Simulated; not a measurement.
**La started on a Ga site and Ga started on a La site in perovskite LaGaO3, 40 atoms, charge 0**

Wanted: geometry and frontier levels of the defect cell, compared across PBEsol, HSE06 and r²SCAN.

Method: density functional theory, PAW datasets, plane waves.

**1. Starting point**

40 atoms (8 Ga, 8 La, 24 O); a = 7.729 Å, b = 7.729 Å, c = 7.729 Å, α = 90.00°, β = 90.00°, γ = 90.00°. All atoms were shaken off their sites by about 0.02 Å along each axis. Defect site 1: (0.250, 0.250, 0.250). Defect site 2: (0.000, 0.000, 0.000).

Plan of the steps: (2) PBEsol relaxation at the single k point (¼, ¼, ¼), on 8 threads of AMD EPYC 9R45; (3) HSE06 single point at the single k point (¼, ¼, ¼), on 8 threads of AMD EPYC 9R45; (4) r²SCAN single point at the single k point (¼, ¼, ¼), on 8 threads of AMD EPYC 9R45.

**2. PBEsol relaxation in the fixed cell**

File in.yaml:

```yaml
crystal:
  lattice:
    - [7.729308, 0.000000, 0.000000]
    - [0.000000, 7.729308, 0.000000]
    - [0.000000, 0.000000, 7.729308]
  atoms:
    - { symbol: Ga, position: [0.002887, 0.999967, 0.996703] }
    - { symbol: Ga, position: [0.248629, 0.247449, 0.752168] }
    - { symbol: Ga, position: [0.251726, 0.749070, 0.252070] }
    - { symbol: Ga, position: [0.250557, 0.749032, 0.748884] }
    - { symbol: Ga, position: [0.746625, 0.253208, 0.249587] }
    - { symbol: Ga, position: [0.746980, 0.247300, 0.747821] }
    - { symbol: Ga, position: [0.752998, 0.750837, 0.247915] }
    - { symbol: Ga, position: [0.750615, 0.753651, 0.751977] }
    - { symbol: La, position: [0.010258, 0.995502, 0.500912] }
    - { symbol: La, position: [0.001161, 0.496238, 0.002760] }
    - { symbol: La, position: [0.001789, 0.497062, 0.499055] }
    - { symbol: La, position: [0.495792, 0.997648, 0.997742] }
    - { symbol: La, position: [0.499657, 0.001785, 0.499830] }
    - { symbol: La, position: [0.504436, 0.496564, 0.999694] }
    - { symbol: La, position: [0.493543, 0.502483, 0.499754] }
    - { symbol: La, position: [0.247298, 0.246112, 0.248690] }
    - { symbol: O, position: [0.247107, 0.251414, 0.999472] }
    - { symbol: O, position: [0.251260, 0.252551, 0.502682] }
    - { symbol: O, position: [0.251974, 0.753686, 0.998269] }
    - { symbol: O, position: [0.247867, 0.751326, 0.503066] }
    - { symbol: O, position: [0.751304, 0.253522, 0.997094] }
    - { symbol: O, position: [0.746957, 0.251916, 0.497603] }
    - { symbol: O, position: [0.749814, 0.750547, 0.000535] }
    - { symbol: O, position: [0.751322, 0.748010, 0.497822] }
    - { symbol: O, position: [0.997477, 0.251385, 0.250959] }
    - { symbol: O, position: [0.995779, 0.245691, 0.747324] }
    - { symbol: O, position: [0.003077, 0.749041, 0.247284] }
    - { symbol: O, position: [0.997325, 0.748384, 0.745379] }
    - { symbol: O, position: [0.497311, 0.247536, 0.250064] }
    - { symbol: O, position: [0.501488, 0.247666, 0.753530] }
    - { symbol: O, position: [0.503533, 0.747558, 0.250528] }
    - { symbol: O, position: [0.498385, 0.749275, 0.751975] }
    - { symbol: O, position: [0.248678, 0.003352, 0.251472] }
    - { symbol: O, position: [0.245501, 0.998719, 0.748141] }
    - { symbol: O, position: [0.251393, 0.500823, 0.250931] }
    - { symbol: O, position: [0.253307, 0.499633, 0.748688] }
    - { symbol: O, position: [0.753763, 0.999673, 0.245335] }
    - { symbol: O, position: [0.745365, 0.001102, 0.749222] }
    - { symbol: O, position: [0.749518, 0.503341, 0.246255] }
    - { symbol: O, position: [0.751066, 0.499932, 0.749069] }
  symmetry: { detect: false }
kpoints:
  mp_grid: { grid: [1, 1, 1], shift: [0.25, 0.25, 0.25] }
hamiltonian:
  xc: pbesol
scf:
  occupations: { method: fermi_dirac, width: 0.01 }
relax:
  f_tol: 0.03
  max_steps: 80
  escape_saddle: false
  adjacent_minimum: "off"
output:
  forces: true
  eigenvalues: true
  populations: true
```

Launch:

```
$ dft run in.yaml --threads 8 --pin off --max-ram 13300MiB --runs-dir r --events-out ev --progress --plain
```

The program printed:

```text
La: projections on atomic orbitals take those of the free atom [Kr 4d10] 4f0 5s2 5p6 5d1 6s2, of charge +0.00 (hamiltonian.pseudopotentials.projection_atoms); the dataset's partial waves leave at most 1.9e-5 of an orbital's norm unspanned inside its sphere
Pseudopotentials: kind: paw
Functional definition: PBEsol
  exchange = pbesol_x
  correlation = pbesol_c
Crystal: 40 atoms, lattice volume = 461.766 Å³
Basis set: ecut = 420 eV, 9045 PW (Γ), exchange–correlation on 108×108×108 points (8 copies of the dense FFT grid, shifted against one another)
Bands: 208, of which v1, the nominal top of the filled ones, is band 168 counted from 1 (167 counted from 0)
Symmetry: 1 space group operations
k-points: 1
Non-local potential: Ga, projectors of the file, l = 0: 2, l = 1: 2, l = 2: 3, l = 3: 1
Non-local potential: La, projectors of the file, l = 0: 3, l = 1: 2, l = 2: 2, l = 3: 3
Non-local potential: O, projectors of the file, l = 0: 2, l = 1: 2, l = 2: 1
PAW form: soft (Blöchl's): semilocal exchange-correlation on the pseudo side does not see the compensation charge
PAW frozen core: Ga, regenerated for the run's functional, and the local potential with it (the file was generated under x = pbe(κ = 0.804, μ = 0.2195149727645171), c = pbe(β = 0.06672455060314922))
PAW frozen core: La, regenerated for the run's functional, and the local potential with it (the file was generated under x = pbe(κ = 0.804, μ = 0.2195149727645171), c = pbe(β = 0.06672455060314922))
PAW frozen core: O, regenerated for the run's functional, and the local potential with it (the file was generated under x = pbe(κ = 0.804, μ = 0.2195149727645171), c = pbe(β = 0.06672455060314922))
PAW one-centre angular grid: Ga, 590 points (default); XC on 64 Gauss nodes
PAW one-centre angular grid: La, 590 points (default); XC on 64 Gauss nodes
PAW one-centre angular grid: O, 110 points (default); XC on 64 Gauss nodes
Initial density: superposition of atomic densities (neutral atoms: chi_scale 0, normalization atom), corrected by the library's trained network
Initial wavefunctions: pseudopotential atomic-orbital guess
Functional: x = pbesol(κ = 0.804, μ = 0.12345679012345678), c = pbesol(β = 0.046)
SCF iter   1: F=—  HF=-92727.579814 eV  |F-HF|=—  |Δ(HF+E_count)|=         —  Δρ=2.87e-2  dr2=5.52e0  ethr=1.77e-3  ⟨swp⟩=5.0  Hψ=778  notcnv=0
preconditioner: auto → Resta (q_TF=auto, 2.587 Å⁻¹)  ε∞=6.9  [insulator: Δε(μ)=0.102 eV  Ē_g=12.748 eV  σ=0.010 eV  W_gap=0.99  n_scr=146 (ndim 8)  ℏωp=31.0 eV  f_vac=0.000  D(μ)=2.37/eV (n_scr^D=6)  ε∞_Penn≈6.9]
SCF iter   2: F=—  HF=-92726.858606 eV  |F-HF|=—  |Δ(HF+E_count)|=   7.21e-1  Δρ=2.08e-2  dr2=1.85e0  ethr=1.64e-3  ⟨swp⟩=2.0  Hψ=320  notcnv=0  defer=14
SCF iter   3: F=—  HF=-92726.727593 eV  |F-HF|=—  |Δ(HF+E_count)|=   1.31e-1  Δρ=1.51e-2  dr2=1.46e0  ethr=5.49e-4  ⟨swp⟩=3.0  Hψ=204  notcnv=0  defer=24
SCF iter   4: F=—  HF=-92726.653509 eV  |F-HF|=—  |Δ(HF+E_count)|=   7.41e-2  Δρ=9.04e-3  dr2=3.26e-1  ethr=4.34e-4  ⟨swp⟩=1.0  Hψ=184  notcnv=0  defer=24
SCF iter   5: F=—  HF=-92726.636305 eV  |F-HF|=—  |Δ(HF+E_count)|=   1.72e-2  Δρ=6.69e-3  dr2=1.84e-1  ethr=9.71e-5  ⟨swp⟩=2.0  Hψ=255  notcnv=0  defer=24
SCF iter   6: F=—  HF=-92726.624738 eV  |F-HF|=—  |Δ(HF+E_count)|=   1.16e-2  Δρ=4.45e-3  dr2=7.30e-2  ethr=5.47e-5  ⟨swp⟩=2.0  Hψ=185  notcnv=0  defer=24
SCF iter   7: F=—  HF=-92726.640398 eV  |F-HF|=—  |Δ(HF+E_count)|=   1.57e-2  Δρ=9.62e-3  dr2=5.45e-1  ethr=2.17e-5  ⟨swp⟩=4.0  Hψ=365  notcnv=0  defer=24  recentre
SCF iter   8: F=—  HF=-92726.621813 eV  |F-HF|=—  |Δ(HF+E_count)|=   1.86e-2  Δρ=5.00e-3  dr2=1.32e-1  ethr=2.17e-5  ⟨swp⟩=2.0  Hψ=201  notcnv=0  defer=24
SCF iter   9: F=—  HF=-92726.618531 eV  |F-HF|=—  |Δ(HF+E_count)|=   3.28e-3  Δρ=1.34e-3  dr2=1.08e-2  ethr=2.17e-5  ⟨swp⟩=1.0  Hψ=184  notcnv=0  defer=24
SCF iter  10: F=—  HF=-92726.619105 eV  |F-HF|=—  |Δ(HF+E_count)|=   5.74e-4  Δρ=4.31e-4  dr2=1.03e-3  ethr=3.20e-6  ⟨swp⟩=1.0  Hψ=208  notcnv=0  defer=24
SCF iter  11: F=—  HF=-92726.619041 eV  |F-HF|=—  |Δ(HF+E_count)|=   6.40e-5  Δρ=3.05e-4  dr2=7.25e-4  ethr=3.06e-7  ⟨swp⟩=2.0  Hψ=188  notcnv=0  defer=24
SCF iter  12: F=—  HF=-92726.619016 eV  |F-HF|=—  |Δ(HF+E_count)|=   2.50e-5  Δρ=1.67e-4  dr2=2.02e-4  ethr=2.16e-7  ⟨swp⟩=1.0  Hψ=184  notcnv=0  defer=24
SCF iter  13: F=—  HF=-92726.619008 eV  |F-HF|=—  |Δ(HF+E_count)|=   7.98e-6  Δρ=7.75e-5  dr2=3.99e-5  ethr=6.01e-8  ⟨swp⟩=2.0  Hψ=213  notcnv=0  defer=24
SCF iter  14: F=-92726.618995 eV  HF=-92726.619006 eV  |F-HF|=1.08e-5  |Δ(HF+E_count)|=   1.85e-6  Δρ=4.66e-5  dr2=1.24e-5  ethr=6.70e-9  ⟨swp⟩=14.0  Hψ=870  notcnv=0
SCF 1 converged in 14 iterations: F = -92726.618995 eV  dr2 = 1.24e-5
relax step   1: F+E_penalty+E_count = -92726.61899519 eV  Δ(F+E_penalty+E_count) = +0.000e0 eV  max|allowed force component| = 8.288e0 eV/Å  Δτ_max = 0.0000 Å  (14 SCF iters, dr2 threshold 2.25e-5 eV, accepted)
[... from here on, the SCF cycles and remarks between the steps are left out ...]
relax step   2: F+E_penalty+E_count = -92730.58491683 eV  Δ(F+E_penalty+E_count) = -3.966e0 eV  max|allowed force component| = 2.713e0 eV/Å  Δτ_max = 0.1952 Å  (13 SCF iters, dr2 threshold 1.00e-4 eV, accepted)
relax step   3: F+E_penalty+E_count = -92731.95782039 eV  Δ(F+E_penalty+E_count) = -1.373e0 eV  max|allowed force component| = 1.014e0 eV/Å  Δτ_max = 0.2000 Å  (10 SCF iters, dr2 threshold 1.00e-4 eV, accepted)
relax step   4: F+E_penalty+E_count = -92732.84019325 eV  Δ(F+E_penalty+E_count) = -8.824e-1 eV  max|allowed force component| = 1.876e0 eV/Å  Δτ_max = 0.2000 Å  (10 SCF iters, dr2 threshold 1.00e-4 eV, accepted)
relax step   5: F+E_penalty+E_count = -92733.72619423 eV  Δ(F+E_penalty+E_count) = -8.860e-1 eV  max|allowed force component| = 1.240e0 eV/Å  Δτ_max = 0.1950 Å  (8 SCF iters, dr2 threshold 1.00e-4 eV, accepted)
relax step   6: F+E_penalty+E_count = -92734.60981591 eV  Δ(F+E_penalty+E_count) = -8.836e-1 eV  max|allowed force component| = 1.417e0 eV/Å  Δτ_max = 0.1952 Å  (7 SCF iters, dr2 threshold 1.00e-4 eV, accepted)
relax step   7: F+E_penalty+E_count = -92735.33478562 eV  Δ(F+E_penalty+E_count) = -7.250e-1 eV  max|allowed force component| = 9.652e-1 eV/Å  Δτ_max = 0.1927 Å  (15 SCF iters, dr2 threshold 1.00e-4 eV, accepted)
relax step   8: F+E_penalty+E_count = -92735.90040093 eV  Δ(F+E_penalty+E_count) = -5.656e-1 eV  max|allowed force component| = 4.088e-1 eV/Å  Δτ_max = 0.2000 Å  (11 SCF iters, dr2 threshold 1.00e-4 eV, accepted)
relax step   9: F+E_penalty+E_count = -92736.04025648 eV  Δ(F+E_penalty+E_count) = -1.399e-1 eV  max|allowed force component| = 7.760e-1 eV/Å  Δτ_max = 0.2000 Å  (18 SCF iters, dr2 threshold 3.00e-5 eV, accepted)
relax step  10: F+E_penalty+E_count = -92736.09558006 eV  Δ(F+E_penalty+E_count) = -5.532e-2 eV  max|allowed force component| = 4.712e-1 eV/Å  Δτ_max = 0.0852 Å  (10 SCF iters, dr2 threshold 1.00e-4 eV, accepted)
relax step  11: F+E_penalty+E_count = -92736.39399778 eV  Δ(F+E_penalty+E_count) = -2.984e-1 eV  max|allowed force component| = 5.937e-1 eV/Å  Δτ_max = 0.2000 Å  (13 SCF iters, dr2 threshold 8.18e-5 eV, accepted)
relax step  12: F+E_penalty+E_count = -92736.85508355 eV  Δ(F+E_penalty+E_count) = -4.611e-1 eV  max|allowed force component| = 8.564e-1 eV/Å  Δτ_max = 0.1952 Å  (9 SCF iters, dr2 threshold 1.00e-4 eV, accepted)
relax step  13: F+E_penalty+E_count = -92737.49937499 eV  Δ(F+E_penalty+E_count) = -6.443e-1 eV  max|allowed force component| = 1.269e0 eV/Å  Δτ_max = 0.1949 Å  (8 SCF iters, dr2 threshold 1.00e-4 eV, accepted)
relax step  14: F+E_penalty+E_count = -92738.05251993 eV  Δ(F+E_penalty+E_count) = -5.531e-1 eV  max|allowed force component| = 1.442e0 eV/Å  Δτ_max = 0.1953 Å  (7 SCF iters, dr2 threshold 1.00e-4 eV, accepted)
relax step  15: F+E_penalty+E_count = -92738.30492308 eV  Δ(F+E_penalty+E_count) = -2.524e-1 eV  max|allowed force component| = 1.352e0 eV/Å  Δτ_max = 0.1498 Å  (6 SCF iters, dr2 threshold 1.00e-4 eV, accepted)
relax step  16: F+E_penalty+E_count = -92738.72529148 eV  Δ(F+E_penalty+E_count) = -4.204e-1 eV  max|allowed force component| = 6.100e-1 eV/Å  Δτ_max = 0.2000 Å  (6 SCF iters, dr2 threshold 1.00e-4 eV, accepted)
relax step  17: F+E_penalty+E_count = -92738.86325720 eV  Δ(F+E_penalty+E_count) = -1.380e-1 eV  max|allowed force component| = 3.543e-1 eV/Å  Δτ_max = 0.1951 Å  (6 SCF iters, dr2 threshold 7.57e-5 eV, accepted)
relax step  18: F+E_penalty+E_count = -92738.98814565 eV  Δ(F+E_penalty+E_count) = -1.249e-1 eV  max|allowed force component| = 1.977e-1 eV/Å  Δτ_max = 0.2000 Å  (7 SCF iters, dr2 threshold 2.55e-5 eV, accepted)
relax step  19: F+E_penalty+E_count = -92739.03555100 eV  Δ(F+E_penalty+E_count) = -4.741e-2 eV  max|allowed force component| = 1.565e-1 eV/Å  Δτ_max = 0.2000 Å  (7 SCF iters, dr2 threshold 1.22e-5 eV, accepted)
relax step  20: F+E_penalty+E_count = -92739.06953475 eV  Δ(F+E_penalty+E_count) = -3.398e-2 eV  max|allowed force component| = 3.573e-1 eV/Å  Δτ_max = 0.2000 Å  (7 SCF iters, dr2 threshold 7.62e-6 eV, accepted)
relax step  21: F+E_penalty+E_count = -92739.13607500 eV  Δ(F+E_penalty+E_count) = -6.654e-2 eV  max|allowed force component| = 4.215e-1 eV/Å  Δτ_max = 0.1952 Å  (6 SCF iters, dr2 threshold 8.00e-5 eV, accepted)
relax step  22: F+E_penalty+E_count = -92739.23582777 eV  Δ(F+E_penalty+E_count) = -9.975e-2 eV  max|allowed force component| = 6.217e-1 eV/Å  Δτ_max = 0.1906 Å  (6 SCF iters, dr2 threshold 1.00e-4 eV, accepted)
relax step  23: F+E_penalty+E_count = -92739.41596077 eV  Δ(F+E_penalty+E_count) = -1.801e-1 eV  max|allowed force component| = 9.351e-1 eV/Å  Δτ_max = 0.1950 Å  (6 SCF iters, dr2 threshold 1.00e-4 eV, accepted)
relax step  24: F+E_penalty+E_count = -92739.61939116 eV  Δ(F+E_penalty+E_count) = -2.034e-1 eV  max|allowed force component| = 6.817e-1 eV/Å  Δτ_max = 0.1949 Å  (6 SCF iters, dr2 threshold 1.00e-4 eV, accepted)
relax step  25: F+E_penalty+E_count = -92739.88056094 eV  Δ(F+E_penalty+E_count) = -2.612e-1 eV  max|allowed force component| = 2.141e-1 eV/Å  Δτ_max = 0.1695 Å  (7 SCF iters, dr2 threshold 1.00e-4 eV, accepted)
relax step  26: F+E_penalty+E_count = -92739.90293112 eV  Δ(F+E_penalty+E_count) = -2.237e-2 eV  max|allowed force component| = 4.460e-2 eV/Å  Δτ_max = 0.0521 Å  (6 SCF iters, dr2 threshold 4.52e-6 eV, accepted)
relax step  27: F+E_penalty+E_count = -92739.90447281 eV  Δ(F+E_penalty+E_count) = -1.542e-3 eV  max|allowed force component| = 1.384e-2 eV/Å  Δτ_max = 0.0104 Å  (7 SCF iters, accepted)
SCF converged after 7 iterations
Free energy (F): -92739.904473 eV
Harris-Foulkes:  -92739.904473 eV  (|F-HF|=1.12e-9)
Internal energy: -92739.904473 eV  (E = F + TS)
E sigma→0 (E₀):  -92739.904473 eV
Fermi energy:    13.528063 eV
--- Per-component energies (eV) ---
  E_band       = 570.331616
  E_kinetic    = 6740.869773
  E_local      = -23902.456072  (includes V_loc(G=0)·N_el)
  E_nonlocal   = 5424.712496
  E_hartree    = 10518.350564
  E_xc         = -3425.079683
  E_vxc        = -3919.286362  (∫ρ·V_xc dr)
  E_paw        = -61970.094189  (= ΣΔE_a)
  E_vpaw       = -4810.271455  (= ΣTr[D̂ρ^β])
  E_aug_tail   = 0.057778  (compensation charges beyond the density's cutoff)
  E_ewald      = -26135.371947
  E_core_change = 9.106808  (= ΣΔE_core)
  E_smearing   = -0.000000  (= −TS)
  E_closure    = 0.000000  (closes the sum)
  Σ components = -92739.904473   (vs F -92739.904473, Δ=0.00e0)
--- Forces (eV/Å), atoms counted from 1 ---
  atom   1  Ga    -0.00129748    -0.00075934    -0.00189721
  atom   2  Ga     0.00744513    -0.00114438     0.01383936
  atom   3  Ga    -0.00222638    -0.00464794    -0.00217741
  atom   4  Ga    -0.00213670    -0.00246114    -0.00255746
  atom   5  Ga    -0.00310942    -0.00390594     0.00408673
  atom   6  Ga    -0.00300524    -0.00051442    -0.00098558
  atom   7  Ga    -0.00185515    -0.00397744    -0.00103941
  atom   8  Ga    -0.00371558     0.00004401    -0.00075465
  atom   9  La     0.00321392     0.00101477    -0.00313573
  atom  10  La     0.00408019    -0.00215913     0.00152844
  atom  11  La     0.00029745     0.00062802    -0.00161373
  atom  12  La     0.00689416     0.00493295     0.00215241
  atom  13  La    -0.00648638     0.00179417    -0.00372321
  atom  14  La    -0.00069063    -0.00360570    -0.00106733
  atom  15  La    -0.00496424    -0.00867952    -0.00244030
  atom  16  La    -0.00157450     0.00460818     0.00435798
  atom  17  O      0.00347558    -0.00004217    -0.00444641
  atom  18  O     -0.00116633    -0.00028459     0.00069769
  atom  19  O     -0.00229294     0.00111043    -0.00351668
  atom  20  O     -0.00261415    -0.00000432     0.00328188
  atom  21  O     -0.00490981    -0.00376815    -0.00126213
  atom  22  O     -0.00219940    -0.00208540    -0.00135899
  atom  23  O      0.00315965    -0.00487743    -0.00494284
  atom  24  O      0.00121629    -0.00196384    -0.00059490
  atom  25  O     -0.00008283     0.00299840     0.00104833
  atom  26  O     -0.00469623    -0.00394253    -0.00265376
  atom  27  O      0.00553303    -0.00073147    -0.00029719
  atom  28  O      0.00066180     0.01062652     0.00461139
  atom  29  O     -0.00415443    -0.00128958    -0.00455174
  atom  30  O      0.00225974     0.00109133     0.00090653
  atom  31  O      0.00310469     0.00200563    -0.00277905
  atom  32  O      0.00256305     0.00357350     0.00182648
  atom  33  O      0.00035058    -0.00166616    -0.00152414
  atom  34  O      0.00479872    -0.00281729    -0.00427230
  atom  35  O     -0.00008999     0.00483728     0.00393644
  atom  36  O     -0.00430101     0.01121524     0.00119482
  atom  37  O      0.00073913     0.00210830     0.00365676
  atom  38  O      0.00246865    -0.00354512    -0.00183145
  atom  39  O      0.00372303    -0.00042884     0.00425555
  atom  40  O      0.00162022     0.00674565     0.00398089
  max |Σ_I F_I| component: 6.19e-5 eV/Å
--- Band table (eV) ---
  k-point 0: bands = [... 156 lower levels ..., "10.7807", "10.8322", "10.8535", "10.9188", "10.9652", "11.0150", "11.0875", "11.1532", "11.1779", "11.2585", "11.4144", "11.6126", "15.4435", "15.8394", "16.0144", "16.1818", "16.2551", "16.2991", "16.3218", "16.3736", "16.3789", "16.4101", "16.4546", "16.4764", ... 28 higher levels ...]
--- Relaxed structure (27 steps of the walk, 27 accepted, 0 SCFs on fresh bases) ---
  F+E_penalty+E_count = -92739.90447281 eV   max|allowed force component| = 1.384e-2 eV/Å
  atoms:
    - { symbol: Ga, position: [-0.03089199282113965, 0.9710541703811796, 0.9834177092502555] }
    - { symbol: Ga, position: [0.2394515339213878, 0.23108395428873046, 0.7523082811584088] }
[... 7 atoms left out ...]
    - { symbol: La, position: [-0.014688564680339944, 0.5373966902306048, 0.021959389956928803] }
[... 5 atoms left out ...]
    - { symbol: La, position: [0.2342763062182261, 0.24608693996482786, 0.2085853588236789] }
    - { symbol: O, position: [0.16912727550805454, 0.10742352826373412, 0.9655769412715112] }
[... 7 atoms left out ...]
    - { symbol: O, position: [0.9738407747859977, 0.3277958348806654, 0.2851468634457044] }
[... 3 atoms left out ...]
    - { symbol: O, position: [0.5243709877264522, 0.23250874819191256, 0.1944601483714874] }
[... 3 atoms left out ...]
    - { symbol: O, position: [0.24102948818714773, -0.012860539507400879, 0.33043946095094756] }
[... 3 atoms left out ...]
    - { symbol: O, position: [0.7764349992642671, 1.0089520453688041, 0.31304163123315026] }
[... 3 atoms left out; the next input holds them all, rounded ...]
--- Löwdin populations: 40 sites ---
  site symbol       q [e]
     0     Ga     12.0371
     1     Ga     12.1379
     2     Ga     12.1288
     3     Ga     12.1262
     4     Ga     12.1359
     5     Ga     12.1269
     6     Ga     12.1350
     7     Ga     12.1334
     8     La     10.0213
     9     La     10.0234
    10     La     10.0665
    11     La     10.0374
    12     La     10.0617
    13     La     10.0553
    14     La     10.0088
    15     La     10.3837
    16      O      6.5553
    17      O      6.5371
    18      O      6.5637
    19      O      6.5637
    20      O      6.6136
    21      O      6.5696
    22      O      6.5716
    23      O      6.5781
    24      O      6.4843
    25      O      6.5444
    26      O      6.5656
    27      O      6.5851
    28      O      6.5251
    29      O      6.5574
    30      O      6.5983
    31      O      6.5672
    32      O      6.4755
    33      O      6.5600
    34      O      6.5277
    35      O      6.5765
    36      O      6.5833
    37      O      6.5724
    38      O      6.5656
    39      O      6.5580
  spilling = 0.002922 (of n_electrons = 336.000000)
```

Run time: 43 s. Hardware: 8 threads of AMD EPYC 9R45, shared host; peak memory 1 GiB.

Step by step, one in 2:

| accepted step | energy change (eV) | largest force component (eV/Å) | SCF cycles |
| --- | --- | --- | --- |
| 1 | 0.000 | 8.288 | 14 |
| 3 | -5.339 | 1.014 | 10 |
| 5 | -7.107 | 1.240 | 8 |
| 7 | -8.716 | 0.965 | 15 |
| 9 | -9.421 | 0.776 | 18 |
| 11 | -9.775 | 0.594 | 13 |
| 13 | -10.880 | 1.269 | 8 |
| 15 | -11.686 | 1.352 | 6 |
| 17 | -12.244 | 0.354 | 6 |
| 19 | -12.417 | 0.157 | 7 |
| 21 | -12.517 | 0.421 | 6 |
| 23 | -12.797 | 0.935 | 6 |
| 25 | -13.262 | 0.214 | 7 |
| 27 | -13.285 | 0.014 | 7 |

Largest shifts, less the median shift:

| atom | shift (Å) | dx | dy | dz |
| --- | --- | --- | --- | --- |
| O17 | 1.299 | -0.600 | -1.125 | -0.246 |
| O21 | 0.852 | 0.478 | -0.705 | 0.008 |
| O36 | 0.734 | -0.368 | -0.209 | 0.600 |
| O25 | 0.668 | -0.180 | 0.578 | 0.281 |
| O27 | 0.661 | -0.009 | 0.394 | -0.531 |
| O33 | 0.644 | -0.057 | -0.138 | 0.627 |
| O28 | 0.603 | 0.023 | 0.393 | 0.456 |
| O34 | 0.575 | 0.434 | -0.078 | -0.369 |

The shell about the placed atom La16 (Å):

| atom | before (Å) | after (Å) | own shift (Å) |
| --- | --- | --- | --- |
| O25 | 1.931 | 2.191 | 0.672 |
| O33 | 1.877 | 2.213 | 0.626 |
| O17 | 1.927 | 2.220 | 1.293 |
| O29 | 1.932 | 2.247 | 0.492 |
| O35 | 1.969 | 2.253 | 0.377 |
| O18 | 1.964 | 2.433 | 0.456 |
| La10 | 3.312 | 3.294 | 0.372 |
| La12 | 3.338 | 3.408 | 0.254 |

Top filled level 11.613 eV, lowest empty level 15.444 eV: 3.83 eV apart at the single k point (¼, ¼, ¼).

[end of part 1 of 3]
